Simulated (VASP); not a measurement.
# ZrS₂: excitons by G0W0 and the Bethe-Salpeter equation

ZrS₂, sheet, 3 atoms in the cell. PBE, G0W0 and BSE; PAW potentials S_GW, Zr_sv_GW (PBE set).

GW step before the BSE: G0W0; Vacuum (Å): 20.

## Input

INCAR.step1:
```
PREC = Accurate
ENCUT = 320
ISMEAR = 0
SIGMA = 0.02
EDIFF = 1E-8
LASPH = T
KPAR = 4
LWAVE = T
LCHARG = F
```

INCAR.step2:
```
PREC = Accurate
ENCUT = 320
ISMEAR = 0
SIGMA = 0.02
EDIFF = 1E-7
LASPH = T
KPAR = 4
LWAVE = T
LCHARG = F
ALGO = Exact
NELM = 1
LOPTICS = T
ISTART = 1
NBANDS = 132
NEDOS = 2000
```

INCAR.step3:
```
PREC = Accurate
ENCUT = 320
ISMEAR = 0
SIGMA = 0.02
LASPH = T
KPAR = 4
LWAVE = T
LCHARG = F
ALGO = EVGW0
NELMGW = 1
ISTART = 1
NBANDS = 132
ENCUTGW = 80
NOMEGA = 96
OMEGAMAX = 30
NBANDSGW = 32
PRECFOCK = Fast
```

INCAR.step4:
```
PREC = Accurate
ENCUT = 320
ISMEAR = 0
SIGMA = 0.02
LASPH = T
KPAR = 4
LWAVE = F
LCHARG = F
ALGO = BSE
NBANDS = 132
NBANDSO = 4
NBANDSV = 6
IBSE = 2
NBSEEIG = 4
ENCUTGW = 80
PRECFOCK = Fast
ANTIRES = 0
OMEGAMAX = 25
CSHIFT = 0.15
NOMEGA = 1000
ISTART = 1
```

KPOINTS:
```
Automatic mesh
0
Gamma
  10 10 1
  0 0 0
```

POSCAR:
```
ZrS2
1.0
    3.6913825498      0.0000000000      0.0000000000
   -1.8456912749     -3.1968310632      0.0000000000
    0.0000000000      0.0000000000    -22.8744648999
S Zr
2 1
Direct
    1.0000000000      1.0000000000      0.4371686963
    0.3333333334      0.6666666666      0.5628313037
    0.6666666667      0.3333333333      0.5000000000
```

Commands (each step's output is kept before the next begins):
```
cat potpaw_PBE.64/S_GW/POTCAR potpaw_PBE.64/Zr_sv_GW/POTCAR > POTCAR
cp INCAR.step1 INCAR
mpirun -np 4 vasp_std > vasp.out
cp INCAR.step2 INCAR
mpirun -np 4 vasp_std > vasp.out
cp INCAR.step3 INCAR
mpirun -np 4 vasp_std > vasp.out
cp INCAR.step4 INCAR
mpirun -np 4 vasp_std > vasp.out
```

## Result

- First bright excitation (eV): 2.48
- First excitation (eV): 2.45
- Binding of the first excitation (eV): 0.783
- Direct quasiparticle gap on the mesh (eV): 3.24
- Direct Kohn-Sham gap on the mesh (eV): 1.70

Light absorbed by the sheet at normal incidence, to first order:

| Energy (eV) | Share (%) |
|---|---|
| 1.0 | 0.1 |
| 1.5 | 0.3 |
| 2.0 | 1.2 |
| 2.5 | 12.6 |
| 3.0 | 12.9 |
| 3.5 | 5.2 |
| 4.0 | 3.5 |
| 4.5 | 7.9 |
| 5.0 | 10.6 |
| 5.5 | 24.0 |
| 6.0 | 16.0 |
| 6.5 | 14.1 |
| 7.0 | 9.9 |
| 7.5 | 6.4 |
| 8.0 | 4.5 |
| 8.5 | 3.7 |
| 9.0 | 4.4 |
| 9.5 | 2.3 |
| 10.0 | 1.3 |

Lowest excitations:

| Energy (eV) | Strength as printed |
|---|---|
| 2.454 | 0 |
| 2.483 | 29 |
| 2.483 | 29 |
| 2.491 | 0.0025 |
| 2.601 | 5.14 |
| 2.601 | 5.14 |
| 2.669 | 0 |
| 2.669 | 0 |

Make-up of the lowest excitation on this mesh:

| k point | From band | To band | Share |
|---|---|---|---|
| 0.000 0.000 0.000 | 11 | 13 | 0.39 |
| 0.000 0.000 0.000 | 12 | 14 | 0.39 |
| 0.100 0.000 0.000 | 12 | 13 | 0.03 |
| 0.100 -0.100 0.000 | 12 | 13 | 0.03 |
| -0.100 0.100 0.000 | 12 | 13 | 0.03 |
| -0.100 0.000 0.000 | 12 | 13 | 0.03 |

The lowest pair of one-particle levels lies at 3.237 eV and the first excitation at 2.454 eV, 0.783 eV lower.

Half of the first excitation's weight sits on 2 of 2400 pairs.

Limits: The Coulomb interaction isn't cut off between the sheet's copies, so the quasiparticle gap and the binding go on moving with the vacuum; bands, mesh and cutoff of the G0W0 step are small, so absolute energies aren't converged; the pairs hold 4 valence and 6 conduction bands, and what lies beyond is missing from ε.

VASP 6.6.1 took 1858 s on 4 cores (Intel Xeon 6975P-C (Granite Rapids)), a shared host.
